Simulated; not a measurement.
Computed with DFT PBE, scalar-relativistic, plane waves, PAW. Settings: cutoff 420 eV, Γ-centred meshes spaced at most about 0.3 Å⁻¹, and about 0.25 Å⁻¹ or finer for metals (2π included), Gaussian smearing. No spin polarisation.

All energies are static (0 K, no zero-point motion).

Compare these two cells of Ga₂TeO₃, each relaxed at this level.

A.

Space group P-4m2 (No. 115). a = 3.595 Å, b = 3.595 Å, c = 6.679 Å, α = 90.00°, β = 90.00°, γ = 90.00°
```csv
atom,site,symmetry,x,y,z
Ga,2g,2mm.,0.0000,0.5000,0.1378
Te,1d,-4m2,0.0000,0.0000,0.5000
O,1b,-4m2,0.5000,0.5000,0.0000
O,1a,-4m2,0.0000,0.0000,0.0000
O,1c,-4m2,0.5000,0.5000,0.5000
```

B.

Space group P6/mmm (No. 191). a = 5.592 Å, b = 5.592 Å, c = 2.796 Å, α = 90.00°, β = 90.00°, γ = 120.00°
| atom | site | symmetry | x | y | z |
| --- | --- | --- | --- | --- | --- |
| Ga | 2c | -6m2 | 0.3333 | 0.6667 | 0.0000 |
| Te | 1a | 6/mmm | 0.0000 | 0.0000 | 0.0000 |
| O | 3g | mmm | 0.5000 | 0.0000 | 0.5000 |

Problem. Which form is favoured at zero pressure, and by what margin per atom?

Solution. A is lower, by 136 meV/atom. A has space group P-4m2 (No. 115), 14.4 Å³/atom and no gap on its mesh; B has space group P6/mmm (No. 191), 12.6 Å³/atom and no gap. Counting O or Te atoms around Ga (for each partner element, those within 1.25 times its shortest distance or 1.15 times the sum of covalent radii, where it is the nearest in units of that sum or under 1.3), A has Ga 6 and B has Ga 9. B holds Te–Te chains (shortest 2.80 Å); in A the shortest Te–Te distance is 3.60 Å. The lower one is the more open, so pressure narrows the difference. In A, around Ga lie 4 O at 2.02 Å, 2 O at 3.01 Å and 2 Te at 3.01 Å; Te has 4 O at 2.54 Å; O on its first site is surrounded by 4 Ga at 2.02 Å and 4 O at 2.54 Å; 2 more sites not described. In B, Ga is surrounded by 6 O at 2.14 Å, 2 Ga at 2.80 Å, 3 Ga at 3.23 Å and 3 Te at 3.23 Å; around Te lie 2 Te at 2.80 Å and 12 O at 3.13 Å; O is surrounded by 4 Ga at 2.14 Å, 6 O at 2.80 Å and 4 Te at 3.13 Å. Both come from invented guesses. The lowest form computed isn't among them: it has space group Cmmm (No. 65), 33.6 Å³/atom and lies 128 meV/atom below the best shown.

These runs have no spin–orbit coupling, which can matter for Te. Cells relaxed within their symmetry can be saddle points. Some structure types and database cells were kept out of the candidates from the start, so a known form may be missing.
